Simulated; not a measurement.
BP in the wurtzite structure, relaxed with r2SCAN, was run in a PAW code under altered settings. All numbers are computed, without spin polarisation but where a row says otherwise.

```
CELL_PARAMETERS angstrom
3.19081 0.00000 0.00000
-1.59541 2.76333 0.00000
0.00000 0.00000 5.29537
ATOMIC_POSITIONS crystal
B 0.33333 0.66667 0.00043
B 0.66667 0.33333 0.50043
P 0.33333 0.66667 0.37457
P 0.66667 0.33333 0.87457
```

The base run's other keys:
```yaml
kpoints:
  mp_grid: { grid: [6, 6, 4] }
hamiltonian:
  xc: pbe
scf:
  occupations: { method: fixed }
  n_extra_bands: 5
```

It takes 6 iterations with 917 plane waves at 420 eV and 21 k points, and leaves a mean stress of +1.32 GPa. The gap over this mesh is 1.036 eV.

Outcomes, with energy and stress as changes against the base:
```csv
setting,outcome,ΔF (meV/atom),Δ mean stress (GPa),gap on the mesh (eV),iterations
scf.occupations: gaussian 0.5,converged,-0.2,-0.03,1.037,6
basis.ecutwfc: 40,"converged, warned",+9960,-13.19,0.366,7
magnetization.initial_magnetization: 2.0,refused,–,–,–,–
"kpoints.mp_grid.shift: [0.5, 0.5, 0.5]","converged, warned",-6.7,-0.11,1.703,6
basis.ecutwfc: 300,"converged, warned",+43,-0.05,1.028,6
scf.occupations: fermi_dirac 0.05,converged,0.0,0.00,1.036,6
hamiltonian.dispersion: d2,refused,–,–,–,–
scf.occupations: methfessel_paxton 0.2,converged,0.0,0.00,1.035,5
basis.xc_grid: 3,converged,0.0,0.00,1.036,6
scf.mixing.beta: 1.0,converged,0.0,0.00,1.036,6
scf.n_bands: 12,refused,–,–,–,–
hamiltonian.xc: pw91,refused,–,–,–,–
hamiltonian.xc: b3pw,refused,–,–,–,–
```
A dash marks a value that wasn't obtained or can't be compared. Stress is positive in compression. Its mean hides that meshes of lower symmetry stress the axes unequally.

- basis.ecutwfc: 40. 23 plane waves in place of 917. The free energy moves by +9960 meV an atom, the mean stress by -13.19 GPa and the gap on the mesh by -0.669 eV (to 0.366). The basis is too small: these are errors of the cutoff. Warned: cutoff below recommended, metallic iterate, net force over tolerance.
- magnetization.initial_magnetization: 2.0. The input is refused before any iteration. Error: inconsistent input (scf.occupations.method, magnetization): a σ = 0 step fill (method: fixed, or a smearing width below the step floor) with no hard lock on the total moment puts the same N_el/2 bands in each spin channel, which gives a total moment of zero, but the starting moments sum to +2.0000 μB […]
- kpoints.mp_grid.shift: [0.5, 0.5, 0.5]. The free energy moves by -6.7 meV an atom, the mean stress by -0.11 GPa and the gap on the mesh by +0.668 eV (to 1.703). The mesh breaks the crystal's symmetry, so the stress, and any force that symmetry no longer fixes, lose it too. The gap changes mostly because other points are sampled; a mesh that misses a band edge overestimates it. Warned: symmetry narrowed by mesh.
- basis.ecutwfc: 300. 549 plane waves in place of 917. The free energy moves by +43 meV an atom, the mean stress by -0.05 GPa and the gap on the mesh by -0.007 eV (to 1.028). The basis is too small: these are errors of the cutoff. Warned: cutoff below recommended.
- hamiltonian.dispersion: d2. The input is refused before any iteration. Error: YAML parse error: line 15 column 15: hamiltonian.dispersion: `d2` is not `none`, `rvv10`, `d3bj`, `d3bjatm`, `d4` or a map `{method: …, s8: …, a1: …, a2_bohr: …}` (numbers without units, a2 in bohr) or `{method: …, functional: …}`
- scf.n_bands: 12. The program doesn't start. Error: YAML parse error: line 18 column 3: unknown field `n_bands`, expected one of max_iter, algorithm, n_extra_bands, self_checks, convergence, lower_state_search, omitted_lower_state_checks, lower_solution_reach, mixing, occupations, eigensolver, initial_density, exx
- hamiltonian.xc: pw91. The program doesn't start. Error: YAML parse error: line 14 column 7: hamiltonian.xc: unknown variant `pw91`, expected one of […]
- hamiltonian.xc: b3pw. It is rejected at once. Error: YAML parse error: line 14 column 7: hamiltonian.xc: unknown variant `b3pw`, expected one of […]

Within 1 meV an atom, 0.1 GPa and 0.005 eV of the base stay: scf.occupations: gaussian 0.5; scf.occupations: fermi_dirac 0.05; scf.occupations: methfessel_paxton 0.2; basis.xc_grid: 3; scf.mixing.beta: 1.0.
